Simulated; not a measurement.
The elements of this relaxed trial crystal are hidden behind letters.

```
lattice vectors (Å)
  -3.7255    3.7255    2.0148
   3.7255   -3.7255    2.0148
   3.7255    3.7255   -2.0148
fractional positions
X 0.5988 0.1936 0.7923
X 0.1936 0.4012 0.5948
X 0.4012 0.8064 0.2077
X 0.8064 0.5988 0.4052
Z 0.0000 0.0000 0.0000
```

Method: DFT PBE, scalar-relativistic, plane waves, PAW. Plane waves to 420 eV, a 10×10×10 mesh through Γ for the 5-atom cell and 0.10 eV Gaussian smearing; no spin polarisation.

* Space group: I4/m (No. 87)
* Conventional cell: a = 7.451 Å, c = 4.030 Å
* Volume per atom: 22.37 Å³
* Density: 12.49 g/cm³
* Formation energy: −0.14 eV/atom
* Gap on the 10×10×10 mesh of the 5-atom cell: 0 eV (a metal)

Energies are uncorrected and count from the elements' standard states at the same level.

Q: X is a d-block element of period 6 and Z is a p-block element of period 5. Which elements are they?

A: X = Hf, Z = Te, so the formula is Hf4Te. Density times volume gives a mean mass of 12.49 × 22.37/1.6605 = 168.3 u per atom, and this set has 168.3 u. Hf has 9 Hf at 3.05–3.39 Å and 3 Te at 3.13–3.32 Å; Te is surrounded by 12 Hf at 3.13–3.32 Å. Other sets within the hints have nearly the same mass, so mass alone doesn't settle it; this one was computed.

Spin–orbit coupling, which can matter for Hf and Te, is left out. A structure relaxed within its symmetry needn't be a true minimum. Another cell of the same search, in P4/nmm, lies 84 meV/atom lower, so this cell isn't the stable form at this level.

Time and hardware: 3 of the runs behind this (PBE cell relaxation; inputs of 5 to 10 atoms) took 67 s to 9.7 min of wall time each, on one thread of Intel Xeon at 2.7 GHz. Launch command: `dft run input.yaml --threads 1 --pin off --max-ram 2560MiB --backend cpu --events-out ev --progress --plain --runs-dir out`. The hosts were shared with other jobs. The program was a development build.
